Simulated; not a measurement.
The calculation used an electronic-structure code, DFT PBE, scalar-relativistic, plane waves, PAW. All cells share a 420 eV cutoff and Γ-centred k meshes spaced at most about 0.3 Å⁻¹ (2π included). No spin polarisation.

These are static total energies at zero pressure.

Two relaxed structures of MgZn2S3:

A.

Space group P3m1 (No. 156). a = 3.906 Å, b = 3.906 Å, c = 9.590 Å, α = 90.00°, β = 90.00°, γ = 120.00°
```
atom  site  symmetry       x       y       z
  Mg    1a       3m.  0.0000  0.0000  0.0000
  Zn    1c       3m.  0.6667  0.3333  0.3374
  Zn    1b       3m.  0.3333  0.6667  0.6621
   S    1c       3m.  0.6667  0.3333  0.0916
   S    1b       3m.  0.3333  0.6667  0.4164
   S    1a       3m.  0.0000  0.0000  0.7424
```

B.

Space group P-3m1 (No. 164). a = 3.643 Å, b = 3.643 Å, c = 8.903 Å, α = 90.00°, β = 90.00°, γ = 120.00°
```
atom  site  symmetry       x       y       z
  Mg    1a      -3m.  0.0000  0.0000  0.0000
  Zn    2d       3m.  0.3333  0.6667  0.6650
   S    2d       3m.  0.6667  0.3333  0.8276
   S    1b      -3m.  0.0000  0.0000  0.5000
```

Question: Which is lower in energy, and by how much?

Answer: A is lower, by 207 meV/atom. A has Mg and Zn ordered on zinc blende sites, space group P3m1 (No. 156), 21.1 Å³/atom and a gap of 2.23 eV on its mesh; B has Mg and Zn ordered on rock salt sites, space group P-3m1 (No. 164), 17.1 Å³/atom and a gap of 0.62 eV. Counting S atoms around Mg and Zn (those within 1.25 times the shortest such distance or 1.15 times the sum of covalent radii, 1.27 where that leaves under three), A has Mg 4, Zn 4 and B has Mg 6, Zn 6. The lower one is the more open, so pressure narrows the difference. In A, around Mg lie 4 S at 2.42–2.47 Å; around Zn on its first site lie 4 S at 2.36–2.38 Å; S on its first site is surrounded by 1 Zn at 2.36 Å and 3 Mg at 2.42 Å; 3 more sites not described. In B, Mg has 6 S at 2.60 Å; Zn is surrounded by 6 S at 2.55–2.57 Å; around S on a site of symmetry 3m lie 3 Zn at 2.55 Å and 3 Mg at 2.60 Å; 1 more site not described. Both come from invented guesses.

Kohn–Sham gaps at this level usually fall short of measured ones. Cells relaxed within their symmetry can be saddle points.
